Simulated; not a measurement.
TaSi2:

```xyz
9
Lattice="4.7800 0.0000 0.0000 -2.3900 4.1396 0.0000 0.0000 0.0000 6.5640" Properties=species:S:1:pos:R:3 pbc="T T T"
Ta   -1.1950    2.0698    1.0940
Ta    1.1950    2.0698    5.4700
Ta    2.3900    0.0000    3.2820
Si    1.1949    0.6899    1.0940
Si   -1.1951    3.4497    5.4700
Si    2.3900    2.7599    3.2820
Si    1.1951    3.4497    1.0940
Si    3.5851    0.6899    5.4700
Si    0.0000    1.3797    3.2820
```

```yaml
Program: an electronic-structure code
Task: relaxation of cell and atoms
Functional: LDA
Potentials_or_basis: built-in PAW
Cutoff: "420 eV (not typed: the program's choice for these potentials)"
k_mesh: 5 × 5 × 3
Occupations: fermi-dirac, width 0.05 eV
Spin: no spin polarisation
```

At the start: volume 14.43 Å³/atom.

**Question.** How do energy, volume and symmetry change on relaxing?

**Answer.** It ends after 6 steps and the volume is 14.06 Å³/atom (-2.6 %); space group P6_222 (No. 180, to 0.05 Å).

Step by step:
```csv
step,energy change (eV),largest force (eV/Å),volume (Å³)
1,0.0000,0.7085,129.88
2,-0.1629,0.1114,124.61
3,-0.1918,0.0118,126.85
4,-0.1925,0.0145,126.56
5,-0.1926,0.0007,126.50
6,-0.1916,0.0007,126.50
```

Final structure:
```yaml
crystal:
  lattice:
    - [4.74033, 0.00000, 0.00000]
    - [-2.37017, 4.10525, 0.00000]
    - [0.00000, 0.00000, 6.50020]
  atoms:
    - { symbol: Ta, position: [0.00000, 0.50000, 0.16667] }
    - { symbol: Ta, position: [0.50000, 0.50000, 0.83333] }
    - { symbol: Ta, position: [0.50000, 0.00000, 0.50000] }
    - { symbol: Si, position: [0.31823, 0.15911, 0.16667] }
    - { symbol: Si, position: [0.15911, 0.84089, 0.83333] }
    - { symbol: Si, position: [0.84089, 0.68177, 0.50000] }
    - { symbol: Si, position: [0.68177, 0.84089, 0.16667] }
    - { symbol: Si, position: [0.84089, 0.15911, 0.83333] }
    - { symbol: Si, position: [0.15911, 0.31823, 0.50000] }
```

Caveat: the plane-wave basis is chosen anew once the cell has moved, so the energies of steps on either side of that aren't comparable; the PAW data sets come from PBE, with cores solved anew for the run's functional, which leaves a small shift of forces and pressure.

Cost: a run of the LDA cell relaxation behind this (9 atoms in its input) took 8 s (wall time) on 4 threads of Arm Neoverse V2, with a peak memory of 0.42 GiB. Command: `dft run input.yaml --threads 4 --pin off --max-ram 11264MiB --backend cpu --events-out ev --progress --plain --runs-dir out`. The host was shared with other jobs. The program was a development build.
